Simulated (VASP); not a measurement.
Write the native input for VASP 6.6.1 that does the following.

| Item | Value |
| --- | --- |
| Task | electric field gradients |
| Functional | PBE |
| Potentials or basis | VASP PAW PBE potentials, release 64 (Cd, I) |
| Cutoff | 520 eV |
| k mesh | 11 × 11 × 11 |
| Occupations | fermi-dirac, width 0.08 eV |
| Spin | no spin polarisation |
| Dipole correction | no |
| Further INCAR settings | ALGO = Fast; EDIFF = 1e-08; NBANDS = 20 |

The structure of CdI2 lies in POSCAR:

```
CdI2
1.0
    0.0000000000      3.8258331012      3.8258331012
    3.8258331012      0.0000000000      3.8258331012
    3.8258331012      3.8258331012      0.0000000000
Cd I
1 2
Direct
    0.0000000000      0.0000000000      0.0000000000
    0.2500000000      0.2500000000      0.2500000000
    0.7500000000      0.7500000000      0.7500000000
```

The cell comes from a database or a generator and needn't be the stable form of this composition.

The input as run:

INCAR

```
SYSTEM = CdI2
PREC = Accurate
ENCUT = 520
EDIFF = 1E-8
ISMEAR = -1
SIGMA = 0.08
LREAL = .False.
LASPH = .True.
NELM = 100
ALGO = Fast
ISIF = 2
LWAVE = .False.
LCHARG = .False.
GGA = PE
LEFG = .True.
NBANDS = 20
```

KPOINTS

```
regular mesh
0
Gamma
  11 11 11
  0 0 0
```

Potentials or basis: VASP PAW PBE potentials, release 64 (Cd, I).

Command:

```sh
$ cat potpaw_PBE.64/Cd/POTCAR potpaw_PBE.64/I/POTCAR > POTCAR
$ mpirun -np 1 vasp_std > vasp.out
```

It gave:

```json
{"Pressure": "0.1 GPa", "Band gap on the k mesh": "none (metal or under the smearing width)"}
```

Run time: 58 s on 1 thread of Intel(R) Xeon(R) 6975P-C (Granite Rapids) (shared host), peak memory 0.31 GiB.
